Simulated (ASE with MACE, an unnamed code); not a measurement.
## A vacancy of Ru at several sites of (20-21) twin boundary in hcp Co with 12 % Ru, 8 of 10 solute atoms at the boundaries (80 atoms)

At which site of (20-21) twin boundary in hcp Co with 12 % Ru, 8 of 10 solute atoms at the boundaries (80 atoms) does a vacancy of Ru cost least, and what about the site decides it?

Main program and level: unnamed code; Kohn-Sham DFT, PBE, PAW (set soft_2), plane waves.

## 1. The starting structure

The cell holds 80 atoms: 70 Co and 10 Ru. Its edges and angles: a = 8.520 Å, b = 5.030 Å, c = 21.159 Å, α = 90.0°, β = 90.0°, γ = 98.5°. It derives from Co and Ru. Two grains of Co, mirror images, two boundaries a cell, the joint chosen and relaxed with the MACE-MP-0b2 potential; the cell scaled by Vegard's rule for 10 Ru among 80 atoms, 8 of them put at random on the 26 sites nearest the other grain and the rest on the 26 sites farthest from it; atoms relaxed with that potential at fixed cell. Lattice constants are starting values near those of PBE. Regions: lower grain, 40 atoms (36 Co and 4 Ru); upper grain, 40 atoms (34 Co and 6 Ru).

What the set-up can't give: The cell is under 6 Å thick along one periodic direction, so every atom has periodic images of itself close by, which move with it and show among its neighbours and in g(r).

## 2. Single point at the start

The forces at the start show how far the geometry lies from a minimum of this functional.

Contents of input.yaml:

```yaml
crystal:
  lattice:
    - [8.52022, 0.0, 0.0]
    - [-0.74232, 4.97472, 0.0]
    - [0.0, 0.0, 21.15943]
  atoms:
    - { symbol: Co, position: [0.53799, 0.40476, 0.01169], spin: 1.7 }
    - { symbol: Co, position: [0.78994, 0.22344, 0.00546], spin: 1.7 }
    - { symbol: Co, position: [0.05106, 0.24704, 0.05535], spin: 1.7 }
    - { symbol: Ru, position: [0.30057, 0.07508, 0.06213] }
    - { symbol: Co, position: [0.60364, 0.16466, 0.10928], spin: 1.7 }
    - { symbol: Co, position: [0.84947, 0.46612, 0.11141], spin: 1.7 }
    - { symbol: Co, position: [0.1245, 0.02277, 0.15604], spin: 1.7 }
    - { symbol: Co, position: [0.38343, 0.34007, 0.16], spin: 1.7 }
    - { symbol: Co, position: [0.66651, 0.42252, 0.20464], spin: 1.7 }
    - { symbol: Co, position: [0.91812, 0.23435, 0.20873], spin: 1.7 }
    - { symbol: Co, position: [0.20031, 0.29908, 0.25112], spin: 1.7 }
    - { symbol: Co, position: [0.4533, 0.10696, 0.25551], spin: 1.7 }
    - { symbol: Co, position: [0.73593, 0.191, 0.29987], spin: 1.7 }
    - { symbol: Co, position: [0.99253, 0.50784, 0.30532], spin: 1.7 }
    - { symbol: Co, position: [0.27046, 0.06729, 0.34821], spin: 1.7 }
    - { symbol: Co, position: [0.51981, 0.36586, 0.35102], spin: 1.7 }
    - { symbol: Co, position: [0.81794, 0.46767, 0.3959], spin: 1.7 }
    - { symbol: Co, position: [0.06425, 0.28462, 0.40214], spin: 1.7 }
    - { symbol: Co, position: [0.3332, 0.31475, 0.452], spin: 1.7 }
    - { symbol: Co, position: [0.5782, 0.12057, 0.4463], spin: 1.7 }
    - { symbol: Co, position: [0.04121, 0.44281, 0.95614], spin: 1.7 }
    - { symbol: Co, position: [0.29816, 0.26184, 0.95081], spin: 1.7 }
    - { symbol: Co, position: [0.57686, 0.25294, 0.90816], spin: 1.7 }
    - { symbol: Co, position: [0.8306, 0.07189, 0.89728], spin: 1.7 }
    - { symbol: Co, position: [0.10934, 0.17274, 0.85723], spin: 1.7 }
    - { symbol: Co, position: [0.35589, 0.48399, 0.85044], spin: 1.7 }
    - { symbol: Co, position: [0.63677, 0.02238, 0.80657], spin: 1.7 }
    - { symbol: Co, position: [0.90121, 0.33936, 0.79937], spin: 1.7 }
    - { symbol: Co, position: [0.16949, 0.42458, 0.75845], spin: 1.7 }
    - { symbol: Co, position: [0.41521, 0.23424, 0.74962], spin: 1.7 }
    - { symbol: Ru, position: [0.70557, 0.28366, 0.70395] }
    - { symbol: Co, position: [0.96034, 0.10097, 0.69954], spin: 1.7 }
    - { symbol: Co, position: [0.22994, 0.1825, 0.65969], spin: 1.7 }
    - { symbol: Co, position: [0.48553, 0.50546, 0.65204], spin: 1.7 }
    - { symbol: Co, position: [0.76407, 0.04313, 0.60605], spin: 1.7 }
    - { symbol: Co, position: [0.01552, 0.35633, 0.60262], spin: 1.7 }
    - { symbol: Co, position: [0.29433, 0.44612, 0.5635], spin: 1.7 }
    - { symbol: Co, position: [0.54288, 0.27411, 0.55227], spin: 1.7 }
    - { symbol: Ru, position: [0.81775, 0.27649, 0.50448] }
    - { symbol: Co, position: [0.09244, 0.09547, 0.50267], spin: 1.7 }
    - { symbol: Ru, position: [0.5333, 0.90858, 0.01407] }
    - { symbol: Ru, position: [0.80192, 0.71526, 0.00615] }
    - { symbol: Co, position: [0.06222, 0.74266, 0.05621], spin: 1.7 }
    - { symbol: Co, position: [0.30999, 0.56149, 0.0597], spin: 1.7 }
    - { symbol: Co, position: [0.59648, 0.65344, 0.10816], spin: 1.7 }
    - { symbol: Co, position: [0.84809, 0.96498, 0.111], spin: 1.7 }
    - { symbol: Co, position: [0.12952, 0.5236, 0.15366], spin: 1.7 }
    - { symbol: Co, position: [0.38414, 0.83904, 0.15889], spin: 1.7 }
    - { symbol: Co, position: [0.66654, 0.92006, 0.20399], spin: 1.7 }
    - { symbol: Co, position: [0.91777, 0.73099, 0.20954], spin: 1.7 }
    - { symbol: Co, position: [0.2009, 0.79719, 0.25079], spin: 1.7 }
    - { symbol: Co, position: [0.45363, 0.60828, 0.25603], spin: 1.7 }
    - { symbol: Co, position: [0.7351, 0.69083, 0.30166], spin: 1.7 }
    - { symbol: Co, position: [0.99105, 0.00775, 0.30457], spin: 1.7 }
    - { symbol: Co, position: [0.27216, 0.56754, 0.34915], spin: 1.7 }
    - { symbol: Co, position: [0.52077, 0.87317, 0.35192], spin: 1.7 }
    - { symbol: Co, position: [0.81213, 0.97621, 0.3969], spin: 1.7 }
    - { symbol: Co, position: [0.06133, 0.79507, 0.40162], spin: 1.7 }
    - { symbol: Co, position: [0.3326, 0.81952, 0.44964], spin: 1.7 }
    - { symbol: Ru, position: [0.59575, 0.6198, 0.44508] }
    - { symbol: Co, position: [0.04554, 0.95036, 0.95618], spin: 1.7 }
    - { symbol: Co, position: [0.28446, 0.75428, 0.95139], spin: 1.7 }
    - { symbol: Ru, position: [0.57455, 0.755, 0.90799] }
    - { symbol: Co, position: [0.83422, 0.5723, 0.89641], spin: 1.7 }
    - { symbol: Co, position: [0.10812, 0.67343, 0.85669], spin: 1.7 }
    - { symbol: Co, position: [0.35972, 0.98494, 0.84979], spin: 1.7 }
    - { symbol: Ru, position: [0.63646, 0.51564, 0.80457] }
    - { symbol: Co, position: [0.89273, 0.84185, 0.79787], spin: 1.7 }
    - { symbol: Co, position: [0.16724, 0.92191, 0.75882], spin: 1.7 }
    - { symbol: Co, position: [0.42225, 0.73991, 0.75005], spin: 1.7 }
    - { symbol: Co, position: [0.70188, 0.79447, 0.70594], spin: 1.7 }
    - { symbol: Co, position: [0.95879, 0.60521, 0.69967], spin: 1.7 }
    - { symbol: Co, position: [0.23138, 0.68285, 0.65982], spin: 1.7 }
    - { symbol: Co, position: [0.48207, 0.00477, 0.65243], spin: 1.7 }
    - { symbol: Co, position: [0.7647, 0.55182, 0.6063], spin: 1.7 }
    - { symbol: Co, position: [0.01899, 0.85899, 0.60138], spin: 1.7 }
    - { symbol: Co, position: [0.29482, 0.95018, 0.56182], spin: 1.7 }
    - { symbol: Ru, position: [0.54485, 0.77801, 0.5497] }
    - { symbol: Co, position: [0.84568, 0.79337, 0.505], spin: 1.7 }
    - { symbol: Ru, position: [0.09017, 0.58736, 0.49999] }
magnetization:
  spin_polarized: true
kpoints:
  mp_grid: { grid: [2, 3, 1] }
hamiltonian:
  xc: pbe
scf:
  occupations: { method: fermi_dirac, width: 0.1 }
  lower_state_search: "off"
output:
  forces: true
```

On the command line:

```console
> dft run input.yaml --threads 6 --pin off --max-ram 102400MiB --backend cuda --events-out ev --progress --plain --runs-dir out
```

Numbers of over 12 decimals in the logs are rounded to 6 here.

Output:

```text
[...]
Pseudopotentials: kind: paw
Pseudopotential: Co, paw, valence charge 17, recommended cutoff 420 eV (normal), Co.paw
Pseudopotential: Ru, paw, valence charge 16, recommended cutoff 420 eV (normal), Ru.paw
[... 5 lines on functional and potentials left out ...]
concurrent solve slots: 4 of 6 are kept, ahead of what memory takes: no pass of the eigensolver takes more rounds on 4
device memory: the entry about to start is reckoned to put 23.7 GiB on a device that reports 55.4 GiB free
GPU FFT provider: cuFFT
GPU libraries: cuBLAS 13.8.2, cuFFT 12.4.0, cuSOLVER 12.3.4
Crystal: 80 atoms, lattice volume = 896.857 Å³
Basis set: ecut = 420 eV, 17613 PW (Γ), exchange–correlation on 120×72×288 points (8 copies of the dense FFT grid, shifted against one another)
Bands: 882, of which v1, the nominal top of the filled ones, is band 675 counted from 1 (674 counted from 0)
Symmetry: 1 space group operations
Space group: P1 (ITA 1), of the structure as read, at distance tolerance 9.6e-5 Å
Magnetic group: BNS 1.1 (UNI 1), of the structure as read, at distance tolerance 9.6e-5 Å
k-points: 4 of 6 (time reversal used)
[... 5 lines on functional and potentials left out ...]
Initial density: superposition of atomic densities (chi_scale 0.1, normalization cell)
Starting moments: Σ|m| = 119 μB on 70 of 80 sites
Initial wavefunctions: pseudopotential atomic-orbital guess
GPU buffer pool allocated for 311040 grid points (all kernels)
GPU transforms: local potential and band sums: pruned to the plane-wave sphere, on 60×36×144
[...]
SCF iter   1: F=—  HF=-417659.315249 eV  |F-HF|=—  |Δ(HF+E_count)|=         —  Δρ=1.16e-1 (↑9.14e-2 ↓1.16e-1)  dr2=1.10e3  dr2_m=1.47e1  M=79.694 μB ∫|m|=86.499 μB  β_m=0.30  ethr=3.10e-3  ⟨swp⟩=4.0  Hψ=20720  notcnv=0  defer=547
preconditioner: auto → Kerker (q_TF=auto, 2.921 Å⁻¹)  [metal: Δε(μ)=0.003 eV  Ē_g=8.026 eV  σ=0.100 eV  W_gap=0.01  n_scr=374 (ndim 8)  ℏωp=33.0 eV  f_vac=0.000  D(μ)=92.44/eV (n_scr^D=1236)]
spin=Collinear: Kerker preconditioning applied to the charge; magnetization (m = ρ↑ − ρ↓) channel mixes plain (no charge-response kernel on spin).
SCF iter   2: F=—  HF=-417614.281601 eV  |F-HF|=—  |Δ(HF+E_count)|=    4.50e1  Δρ=7.16e-2 (↑3.99e-2 ↓7.16e-2)  dr2=6.28e1  dr2_m=3.71e0  M=101.960 μB ∫|m|=105.707 μB  β_m=0.30  ethr=3.10e-3  ⟨swp⟩=2.0  Hψ=13729  notcnv=0  defer=887
SCF iter   3: F=—  HF=-417609.653453 eV  |F-HF|=—  |Δ(HF+E_count)|=    4.63e0  Δρ=5.43e-2 (↑1.94e-2 ↓5.43e-2)  dr2=5.00e1  dr2_m=4.42e0  M=99.996 μB ∫|m|=105.051 μB  β_m=0.30  ethr=3.10e-3  ⟨swp⟩=2.1  Hψ=10398  notcnv=0  defer=863
[...]
SCF iter  16: F=—  HF=-417609.631712 eV  |F-HF|=—  |Δ(HF+E_count)|=   1.09e-2  Δρ=9.98e-4 (↑7.41e-4 ↓9.98e-4)  dr2=9.05e-3  dr2_m=4.70e-3  M=109.558 μB ∫|m|=119.016 μB  β_m=0.30  ethr=1.48e-6  ⟨swp⟩=1.0  Hψ=6429  notcnv=0  defer=855
Mixer restart at iter 16: flushing history
spin-set hold released at iteration 16 (site moments' squared step at or under half its running peak, from the soft ceiling on): the magnetisation degrees of freedom join the quasi-Newton model from the next iteration; the mixer history was flushed
SCF iter  17: F=—  HF=-417609.551864 eV  |F-HF|=—  |Δ(HF+E_count)|=   7.98e-2  Δρ=1.46e-3 (↑1.04e-3 ↓1.46e-3)  dr2=1.98e-2  dr2_m=8.23e-3  M=109.777 μB ∫|m|=119.263 μB  β_m=0.65  ethr=6.71e-7  ⟨swp⟩=2.4  Hψ=9435  notcnv=0  defer=855
SCF iter  18: F=—  HF=-417609.591326 eV  |F-HF|=—  |Δ(HF+E_count)|=   3.95e-2  Δρ=4.69e-3 (↑1.95e-3 ↓4.69e-3)  dr2=3.12e-1  dr2_m=3.26e-2  M=110.148 μB ∫|m|=119.690 μB  β_m=0.24  ethr=6.71e-7  ⟨swp⟩=2.0  Hψ=11930  notcnv=0  defer=855  recentre
[...]
SCF iter  39: F=—  HF=-417609.581271 eV  |F-HF|=—  |Δ(HF+E_count)|=   9.43e-9  Δρ=3.64e-6 (↑1.69e-6 ↓3.64e-6)  dr2=1.80e-7  dr2_m=2.37e-8  M=110.981 μB ∫|m|=120.702 μB  β_m=0.22  ethr=1.89e-11  ⟨swp⟩=1.1  Hψ=6199  notcnv=0  defer=858
SCF iter  40: F=-417609.581271 eV  HF=-417609.581271 eV  |F-HF|=1.97e-8  |Δ(HF+E_count)|=   4.83e-9  Δρ=1.63e-6 (↑1.13e-6 ↓1.63e-6)  dr2=2.44e-8  dr2_m=1.18e-8  M=110.981 μB ∫|m|=120.702 μB  ethr=7.41e-12  ⟨swp⟩=2.0  Hψ=12544  notcnv=0
SCF 1 converged in 40 iterations: F = -417609.581271 eV  dr2 = 2.44e-8
[...]
SCF converged after 40 iterations
Magnetization: 110.9806 μB (730.4903 up, 619.5097 down)
Absolute magnetization: 120.7278 μB (∫|ρ↑−ρ↓|, with the PAW one-centre terms)
Spin contamination: 2.3659 ħ² per cell (⟨S²⟩ above its minimum at these occupations)
Per-site moments (μB) at R_I (Å): [(1.489062, 0.973215), (1.667258, 1.010436), (1.607469, 0.959255), (0.375344, 0.996064), (1.594182, 0.989206), [...]
Free energy (F): -417609.581271 eV
Harris-Foulkes:  -417609.581271 eV  (|F-HF|=1.97e-8)
Internal energy: -417606.394938 eV  (E = F + TS)
E sigma→0 (E₀):  -417607.988105 eV
Entropy (-TS):   -3.186333 eV (-39.829 meV/atom)
Fermi energy:    19.418496 eV
--- Per-component energies (eV) ---
[...]
Σ components = -417609.581271   (vs F -417609.581271, Δ=0.00e0)
--- Forces (eV/Å), atoms counted from 1 ---
  atom   1  Co    -0.10105060     0.18994328    -0.03523986
  atom   2  Co    -0.08842850    -0.11116437     0.02460824
  atom   3  Co    -0.17820070     0.04166825     0.16470212
  atom   4  Ru     0.75798682    -0.32728458    -0.29697847
[...]
atom  80  Ru    -0.23415099    -0.08353916     0.52933453
  max |Σ_I F_I| component: 4.08e-6 eV/Å
```

The job ended after 19 s (1 × NVIDIA H100 80GB HBM3 with 6 threads of AMD EPYC 7R13 (Zen 3), shared host; peak memory 1.6 GiB; 53 s of CPU time).

Reading the cycles: dr2 is the Hartree energy of the density residual (eV), the measure of convergence; HF is the Harris–Foulkes estimate of the energy, which meets the free energy F at convergence.

That memory is the host's; the program planned 23.7 GiB on the GPU.

The r.m.s. force at the start is 0.17 eV/Å.

## 3. Relaxation

With the cell held, the atoms are moved downhill towards a nearby minimum.

Contents of input.yaml:

```yaml
crystal:
  lattice:
    - [8.52022, 0.0, 0.0]
    - [-0.74232, 4.97472, 0.0]
    - [0.0, 0.0, 21.15943]
  atoms:
    [... the 80 atom lines of step 2 ...]
magnetization:
  spin_polarized: true
kpoints:
  mp_grid: { grid: [2, 3, 1] }
hamiltonian:
  xc: pbe
scf:
  occupations: { method: fermi_dirac, width: 0.1 }
  lower_state_search: "off"
output:
  forces: true
relax:
  f_tol: 0.05
  max_steps: 150
```

Output:

```text
[...]
GPU FFT provider: cuFFT
GPU libraries: cuBLAS 13.8.2, cuFFT 12.4.0, cuSOLVER 12.3.4
Crystal: 80 atoms, lattice volume = 896.857 Å³
Basis set: ecut = 420 eV, 17613 PW (Γ), exchange–correlation on 120×72×288 points (8 copies of the dense FFT grid, shifted against one another)
Bands: 882, of which v1, the nominal top of the filled ones, is band 675 counted from 1 (674 counted from 0)
Symmetry: 1 space group operations
[...]
k-points: 4 of 6 (time reversal used)
[...]
Starting moments: Σ|m| = 119 μB on 70 of 80 sites
[...]
GPU buffer pool allocated for 311040 grid points (all kernels)
[...]
SCF iter   1: F=—  HF=-417659.315229 eV  |F-HF|=—  |Δ(HF+E_count)|=         —  Δρ=1.16e-1 (↑9.14e-2 ↓1.16e-1)  dr2=1.10e3  dr2_m=1.47e1  M=79.694 μB ∫|m|=86.499 μB  β_m=0.30  ethr=3.10e-3  ⟨swp⟩=4.0  Hψ=20720  notcnv=0  defer=547
[...]
SCF iter  30: F=-417609.581244 eV  HF=-417609.581270 eV  |F-HF|=2.64e-5  |Δ(HF+E_count)|=   1.32e-6  Δρ=4.91e-5 (↑2.41e-5 ↓4.91e-5)  dr2=3.10e-5  dr2_m=4.43e-6  M=110.971 μB ∫|m|=120.690 μB  ethr=4.63e-9  ⟨swp⟩=2.0  Hψ=12549  notcnv=0
SCF 1 converged in 30 iterations: F = -417609.581244 eV  dr2 = 3.10e-5
[...]
relax step   1: F+E_penalty+E_count = -417609.58124398 eV  Δ(F+E_penalty+E_count) = +0.000e0 eV  max|allowed force component| = 8.235e-1 eV/Å  Δτ_max = 0.0000 Å  (30 SCF iters, dr2 threshold 6.25e-5 eV, accepted)
[... from here on, the SCF cycles and remarks between the steps are left out ...]
relax step   2: F+E_penalty+E_count = -417609.81376533 eV  Δ(F+E_penalty+E_count) = -2.325e-1 eV  max|allowed force component| = 3.978e-1 eV/Å  Δτ_max = 0.0435 Å  (13 SCF iters, dr2 threshold 4.24e-5 eV, accepted)
relax step   3: F+E_penalty+E_count = -417610.09047269 eV  Δ(F+E_penalty+E_count) = -2.767e-1 eV  max|allowed force component| = 2.516e-1 eV/Å  Δτ_max = 0.2000 Å  (22 SCF iters, dr2 threshold 9.89e-6 eV, accepted)
relax step   4: F+E_penalty+E_count = -417610.25518088 eV  Δ(F+E_penalty+E_count) = -1.647e-1 eV  max|allowed force component| = 1.092e-1 eV/Å  Δτ_max = 0.2000 Å  (20 SCF iters, dr2 threshold 1.48e-5 eV, accepted)
relax step   5: F+E_penalty+E_count = -417610.31899983 eV  Δ(F+E_penalty+E_count) = -6.382e-2 eV  max|allowed force component| = 2.465e-1 eV/Å  Δτ_max = 0.1908 Å  (28 SCF iters, accepted)
relax step   6: F+E_penalty+E_count = -417610.43489043 eV  Δ(F+E_penalty+E_count) = -1.159e-1 eV  max|allowed force component| = 9.103e-2 eV/Å  Δτ_max = 0.1663 Å  (18 SCF iters, dr2 threshold 1.14e-5 eV, accepted)
relax step   7: F+E_penalty+E_count = -417610.44856671 eV  Δ(F+E_penalty+E_count) = -1.368e-2 eV  max|allowed force component| = 2.640e-1 eV/Å  Δτ_max = 0.1415 Å  (29 SCF iters, accepted)
relax step   8: F+E_penalty+E_count = -417610.46550385 eV  Δ(F+E_penalty+E_count) = -1.694e-2 eV  max|allowed force component| = 1.631e-1 eV/Å  Δτ_max = 0.0307 Å  (17 SCF iters, dr2 threshold 9.50e-6 eV, accepted)
relax step   9: F+E_penalty+E_count = -417610.47326046 eV  Δ(F+E_penalty+E_count) = -7.757e-3 eV  max|allowed force component| = 3.601e-2 eV/Å  Δτ_max = 0.0426 Å  (13 SCF iters, dr2 threshold 1.02e-5 eV, accepted)
relax step  10: F+E_penalty+E_count = -417610.47326572 eV  Δ(F+E_penalty+E_count) = -5.257e-6 eV  max|allowed force component| = 3.606e-2 eV/Å  Δτ_max = 0.0000 Å  (9 SCF iters, accepted)
SCF converged after 9 iterations
Magnetization: 107.9935 μB (728.9968 up, 621.0032 down)
Absolute magnetization: 118.0080 μB (∫|ρ↑−ρ↓|, with the PAW one-centre terms)
[...]
Per-site moments (μB) at R_I (Å): [(1.280677, 1.018442), (1.699311, 0.987701), (1.639472, 0.935939), (0.485803, 1.020954), (1.590463, 1.000440), [...]
Free energy (F): -417610.473266 eV
[...]
Internal energy: -417607.392842 eV  (E = F + TS)
E sigma→0 (E₀):  -417608.933054 eV
Entropy (-TS):   -3.080424 eV (-38.505 meV/atom)
Fermi energy:    19.400459 eV
[...]
--- Forces (eV/Å), atoms counted from 1 ---
  atom   1  Co     0.00267886     0.00785150     0.00015459
  atom   2  Co     0.00368828    -0.00368894     0.00278688
  atom   3  Co    -0.00696125     0.00712785    -0.00129764
  atom   4  Ru     0.00637763    -0.00598100    -0.00501590
  atom   5  Co     0.00038148     0.00160842     0.00144326
  atom   6  Co     0.00356361    -0.00198212    -0.00244953
  atom   7  Co    -0.00465482    -0.00446400    -0.00248294
  atom   8  Co     0.00250063     0.00679792     0.00931522
  atom   9  Co    -0.00032938    -0.00081686     0.00129882
  atom  10  Co    -0.00167784    -0.00054957    -0.00147861
  atom  11  Co    -0.00115853     0.00093093    -0.00157836
  atom  12  Co    -0.00018429     0.00509877     0.00479911
  atom  13  Co    -0.00451556    -0.00066435    -0.00099524
  atom  14  Co     0.00062223     0.00141802    -0.00214999
[...]
atom  79  Co     0.01478348     0.00042039    -0.00779612
  atom  80  Ru     0.00351551     0.00105660    -0.00309855
  max |Σ_I F_I| component: 2.32e-5 eV/Å
--- Relaxed structure (10 steps of the walk, 10 accepted, 0 SCFs on fresh bases) ---
  F+E_penalty+E_count = -417610.47326572 eV   max|allowed force component| = 3.606e-2 eV/Å
  atoms:
    - { symbol: Co, position: [0.514232, 0.440357, 0.0064217] }
    - { symbol: Co, position: [0.777031, 0.263061, 0.00406167] }
    - { symbol: Co, position: [0.019520, 0.318395, 0.063032] }
    - { symbol: Ru, position: [0.278608, 0.133160, 0.056843] }
[...]
- { symbol: Ru, position: [0.109078, 0.587800, 0.503033] }
```

It took 99 s on 1 × NVIDIA H100 80GB HBM3 with 6 threads; peak memory 1.7 GiB.

That memory is the host's; the program planned 23.7 GiB on the GPU.

The relaxation converged after 10 steps, 0.892 eV below its start, with a largest force component of 0.036 eV/Å.

(Part 1 of 3 ends here.)

[Logs are printed without paths, hosts, clocks, repeated set-up lines and the standing remarks that a program may print on its own settings, such as how far it seeks lower states.]

[Hosts, paths, dates, database ids (printed as entryN), source tags and the programs' standing remarks are cut or masked in the printed files.]
